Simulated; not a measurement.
Computed with DFT PBE, scalar-relativistic, plane waves, PAW. Settings: cutoff 420 eV, Γ-centred meshes spaced at most about 0.3 Å⁻¹, and about 0.25 Å⁻¹ or finer for metals (2π included), Gaussian smearing. No spin polarisation.

Temperature and zero-point effects are left out.

Two relaxed structures of Ti₅AlN₆:

A.

```
CELL_PARAMETERS angstrom
2.98035 0.00000 0.00000
-1.49017 2.58106 0.00000
0.00000 0.00000 14.69358
ATOMIC_POSITIONS crystal
Ti 0.00000 0.00000 0.00000
Ti 0.66667 0.33333 0.16877
Ti 0.33333 0.66667 0.33218
Ti 0.66667 0.33333 0.66782
Ti 0.33333 0.66667 0.83123
Al 0.00000 0.00000 0.50000
N 0.33333 0.66667 0.08370
N 0.00000 0.00000 0.25186
N 0.66667 0.33333 0.42268
N 0.33333 0.66667 0.57732
N 0.00000 0.00000 0.74814
N 0.66667 0.33333 0.91631
```

B.

```
CELL_PARAMETERS angstrom
2.98051 0.00000 0.00000
0.00000 2.98051 0.00000
0.00000 0.00000 12.73424
ATOMIC_POSITIONS crystal
Ti 0.50000 0.50000 0.17020
Ti 0.00000 0.00000 0.33169
Ti 0.50000 0.50000 0.50000
Ti 0.00000 0.00000 0.66831
Ti 0.50000 0.50000 0.82980
Al 0.00000 0.00000 0.00000
N 0.00000 0.00000 0.15986
N 0.50000 0.50000 0.33418
N 0.00000 0.00000 0.50000
N 0.50000 0.50000 0.66582
N 0.00000 0.00000 0.84014
N 0.50000 0.50000 0.00000
```

Question: Which arrangement of the elements on these sites is preferred, and by what margin?

Answer: They are level within the accuracy (5 meV/atom apart, with A the lower in these runs). The two share one framework of sites and differ in which element sits where. A has Ti and Al ordered on rock salt sites, space group P-3m1 (No. 164), 9.4 Å³/atom and no gap on its mesh; B has Ti and Al ordered on rock salt sites, space group P4/mmm (No. 123), 9.4 Å³/atom and no gap. Counting N atoms around Al and Ti (those within 1.25 times the shortest such distance or 1.15 times the sum of covalent radii, 1.27 where that leaves under three), A and B both have Ti 6, Al 6. Both come from invented guesses.

The k mesh leaves some 4 meV/atom of noise in the energy of each metallic cell. Cells relaxed within their symmetry can be saddle points.
